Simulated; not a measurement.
**What strain does to KYO₂ (ordering on rocksalt)**

An ordered 4-atom cell of KYO₂ on the rocksalt lattice (R-3m), relaxed with r2SCAN in a PAW code. The symmetry is R-3m (No. 166, trigonal); conventional cell a = 3.456 Å, c = 18.582 Å, 16.02 Å³ an atom. K is surrounded by 6 O at 2.79 Å; Y is surrounded by 6 O at 2.30 Å; O is surrounded by 3 Y at 2.30 Å and 3 K at 2.79 Å.

The axes x, y and z are those of this cell:
```
CELL_PARAMETERS angstrom
1.72817 0.99776 6.19386
-1.72817 0.99776 6.19386
0.00000 -1.99552 6.19386
ATOMIC_POSITIONS crystal
K 0.00000 0.00000 0.00000
Y 0.50000 0.50000 0.50000
O 0.22875 0.22875 0.22875
O 0.77125 0.77125 0.77125
```

Unstrained: The PBE gap is indirect, 4.057 eV (Γ to F), below the direct gap of 4.296 eV at F. r2SCAN gives an indirect gap of 4.554 eV, from Γ to F; the least direct gap is 4.787 eV at F. HSE06 gives an indirect gap of 5.621 eV, from Γ to F; the least direct gap is 5.812 eV at Γ. Meshes: PBE 8×8×8, r2SCAN 8×8×8, HSE06 6×6×6. Strains are changes of length per length. After each strain the atoms were relaxed again with r2SCAN within the symmetry that the strain leaves, so tilts or polar shifts that break it weren't tested; points keep the names that they have in the unstrained zone. All values are calculated for a non-magnetic cell, which may be hypothetical.

Changes of the least gap in eV (an overlap counts as a negative gap):
```csv
strain,volume change (%),space group,PBE,r2SCAN,HSE06,"energy rise, r2SCAN (meV/atom)"
"biaxial +5.14 % in x and y, z held",+10.5,R-3m,-0.470,-0.400,-0.603,62.4
uniaxial -1.7 % along x,-1.7,C2/m,-0.038,-0.037,-0.032,3.1
```

Biaxial +5.14 % in x and y, z held. HSE06: the gap goes from 5.621 to 5.018 eV (-0.603 eV); it turns from indirect (Γ → F) to direct (Γ); with r2SCAN the top three valence levels at Γ, grouped 2+1 from the top over 211 meV, become 2+1 over 109 meV. Stress change with r2SCAN, compression positive: xx -10.96, yy -10.96, zz -2.66 GPa.

Uniaxial -1.7 % along x, other directions held. HSE06: the gap goes from 5.621 to 5.589 eV (-0.032 eV); with r2SCAN the top three valence levels at Γ, grouped 2+1 from the top over 211 meV, become 1+1+1 over 257 meV. Stress change with r2SCAN, compression positive: xx +3.64, yy +1.00, zz +0.66, yz +0.10 GPa.

The splittings at Γ are without spin-orbit coupling, which regroups them where it is of like size or larger.

Cost: 12 timed runs behind this (inputs of 4 atoms) took 2 s to 2.5 min of wall time each (median 11 s), on 2 to 4 threads of Intel Xeon 6975P-C (Granite Rapids), where recorded. Among them: PBE band structure, 2.5 s on 2 threads; PBE single point (2 runs), 2 to 3.2 s each on 4 threads; r2SCAN single point (3 runs), 4.6 to 8.7 s each on 2 to 4 threads; PBE relaxation, 14 s on 2 threads; r2SCAN relaxation, 21 s on 2 threads; HSE06 single point (3 runs), 1.7 to 2.5 min each on 2 to 4 threads. Launch command of the longest: `dft run input.yaml --threads 2 --pin off --max-ram 2211MiB --backend cpu --events-out ev --progress --plain --runs-dir out`. This isn't a like-for-like benchmark. Some hosts were shared, so the times are rough. The program was a development build.
